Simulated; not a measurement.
## LiPb₂ polymorphs, one row open

Computed with DFT PBE, scalar-relativistic, plane waves, PAW. Settings: cutoff 420 eV, Γ-centred meshes spaced at most about 0.3 Å⁻¹, and about 0.25 Å⁻¹ or finer for metals (2π included), Gaussian smearing. No spin polarisation.

Temperature and zero-point effects are left out. Rows are sorted by volume; energies count from the lowest form computed. Coordination counts all near atoms (those within 1.25 times the shortest distance at each site; a plus sign parts nearer from farther groups).

```csv
row,form,source,atoms,coordination,V (Å³/atom),gap on mesh (eV),ΔE (meV/atom)
1,"cadmium iodide type, P-3m1",invented,3,"Li 6+6, Pb 12",27.3,0,?
2,I4/mmm,invented,3,"Li 10, Pb 10",27.5,0,2
3,Immm,invented,3,"Li 8+2, Pb 11",27.8,0,0
4,P6/mmm,invented,3,"Li 2+6, Pb 1+7",30.2,0,207
5,"cuprite type, Pn-3m",invented,6,"Li 4, Pb 2",32.6,0,624
```

The cell of row 1:

```cif
data_structure
_symmetry_space_group_name_H-M 'P-3m1'
_symmetry_Int_Tables_number 164
_cell_length_a 3.5558
_cell_length_b 3.5558
_cell_length_c 7.4832
_cell_angle_alpha 90.000
_cell_angle_beta 90.000
_cell_angle_gamma 120.000
_cell_volume 81.94
loop_
_atom_site_label
_atom_site_type_symbol
_atom_site_symmetry_multiplicity
_atom_site_Wyckoff_symbol
_atom_site_fract_x
_atom_site_fract_y
_atom_site_fract_z
_atom_site_occupancy
Li1 Li 1 a 0.00000 0.00000 0.00000 1
Pb1 Pb 2 d 0.66667 0.33333 0.68312 1
```

Problem. Estimate the missing energy, and say where the row ranks.

Solution. 29 meV/atom, which puts it above row 2 and below row 4. Counting all near atoms, row 1 has Li 6+6, Pb 12 and the lowest form (row 3) has Li 8+2, Pb 11. Checks: no imaginary mode on a 2×2×1 q mesh.

An observed structure of this formula, if there is one, may be missing.

The k mesh leaves some 4 meV/atom of noise in the energy of each metallic cell. These runs have no spin–orbit coupling, which can matter for Pb. Cells relaxed within their symmetry can be saddle points. Some types were kept out of the candidates beforehand, so the set may lack a known form.
